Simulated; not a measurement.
Computed with an electronic-structure code, DFT PBE, scalar-relativistic, plane waves, PAW. Cutoff 420 eV, Γ-centred meshes of about 0.25 Å⁻¹ or finer for metals and 0.3 Å⁻¹ for insulators (2π included), Gaussian smearing. No spin polarisation.

Relaxed structures of Sn2H3Br, with energies over the first row. Coordination counts Br or H atoms around Sn (for each partner element, those within 1.25 times its shortest distance or 1.15 times the sum of covalent radii, where it is the nearest in units of that sum or under 1.3; a slash parts the counts of unlike sites).

```json
{"#": "1", "form": "P3m1", "sites": "Sn 1c, 1b; H 1c, 1a, 1a; Br 1b", "V (Å³/atom)": "31.5", "coordination": "Sn 1", "ΔE (meV/atom)": "0"}
{"#": "2", "form": "P-3m1", "sites": "Sn 2d; H 3e; Br 1b", "V (Å³/atom)": "21.6", "coordination": "Sn 3", "ΔE (meV/atom)": "91"}
{"#": "3", "form": "Pm", "sites": "Sn 1a, 1b; H 1a, 1a, 1b; Br 1b", "V (Å³/atom)": "28.5", "coordination": "Sn 2", "ΔE (meV/atom)": "105"}
```

A further structure, relaxed alike:

```yaml
crystal:
  lattice:
    - [3.50481, 0.00000, 0.00000]
    - [0.00000, 4.02261, 0.00000]
    - [0.00000, 0.00000, 11.04599]
  atoms:
    - { symbol: Sn, position: [0.50000, 0.00000, 0.23852] }
    - { symbol: Sn, position: [0.00000, 0.00000, 0.47863] }
    - { symbol: H, position: [0.00000, 0.50000, 0.96628] }
    - { symbol: H, position: [0.00000, 0.50000, 0.89828] }
    - { symbol: H, position: [0.50000, 0.50000, 0.30227] }
    - { symbol: Br, position: [0.50000, 0.50000, 0.61602] }
```

Q: Where does it fall in the ranking, and at what energy?

A: It is the highest, 177 meV/atom above row 1, with space group Pmm2 (No. 25) and 26.0 Å³/atom. Counting Br or H atoms around Sn, this cell has Sn 2/4 and row 1 has Sn 1. This cell and row 1 both hold H–H pairs as short as in free H₂ molecules. Sn on its first site has 2 H at 2.13 Å and 2 Sn at 3.18 Å; around Sn on its second site lie 4 Br at 3.07 Å, 2 Sn at 3.18 Å, 4 H at 3.30 Å, 2 Sn at 3.50 Å and 2 Sn at 4.02 Å; H on its first site is surrounded by 1 H at 0.75 Å; Br has 4 Sn at 3.07 Å, 3 H at 3.47–3.58 Å and 2 Br at 3.50 Å; 2 more sites not described.

No dispersion correction is applied, so the spacing and binding between layers, chains or molecules are poorly described (P3m1, P-3m1, Pm, Pmm2), and this can change margins and order among such cells. With hydrogen, zero-point motion can shift such differences by 10 meV/atom or more. Row 1 has imaginary phonons (to 61i cm⁻¹ on its k mesh, which matters in a metal), so it may be a saddle point. A kick in its own cell came back all the same. With atoms moved at random, row 2 came back. Row 3 and the further cell had no clear such test and can be saddle points.

Wall-clock times, where recorded: PBE cell relaxation (4 runs, 6 atoms), 38 s to 2 min each on one thread; PBE phonon run, 7.9 min on 3 threads. They ran on Intel Xeon at 2.5 GHz (Skylake/Cascade Lake). Launch command of the longest: `dft run input.yaml --threads 3 --pin off --max-ram 7680MiB --backend cpu --events-out ev --progress --plain --runs-dir out`. Each time covers all that its run computed. The hosts were shared, and the program was a development build.
